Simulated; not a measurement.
## NaLiSi: reading a single point

```
Na Li Si
1.0
    -0.01584    3.17575    3.19588
     3.13186   -0.00409    3.18412
     3.14028    3.17242   -0.01252
Na Li Si
1 1 1
Direct
  0.99851 0.99651 0.99067
  0.49165 0.51570 0.50226
  0.23348 0.26972 0.22417
```

Method: LDA, no spin polarisation; PAW, plane waves to 420 eV, 5×5×5 (shifted by 0, 0.5, 0 steps) mesh, cold occupations (width 0.0303 eV), atoms fixed.

- Contacts: Li–Si at 2.65 Å: least valence density 0.11 e/Å³ and ELF 0.06 there. Na–Si at 2.66 Å: least valence density 0.14 e/Å³ and ELF 0.09 there. Na–Li at 3.05 Å: least valence density 0.06 e/Å³ and ELF 0.10 there. Both are smooth PAW fields, read partly inside the augmentation spheres.
- Stress: The pressure is 2.1 GPa (compression positive), so with the atoms held at these fractions the cell would first expand. The principal stresses 1.3, 1.8, 3.2 GPa differ, so its shape would change too.
- Formation energy: 0.41 eV an atom against the elements' usual phases (free molecules for gases, crystals otherwise, with no correction for O₂ or N₂), so at this geometry it isn't bound against them. Relaxing would lower it.
- At the Fermi level: It is a metal, with about 3 states/eV a cell as the mean within 0.25 eV of the Fermi level, mostly Si p (92 %).

Origin: a cell with a point defect, so it need not be a known compound. Caveats: the k mesh is coarse if the cell is a metal.

Cost: the run behind this (3 atoms in its input) took 8.7 s on 2 threads (processor not recorded). The program was a development build.
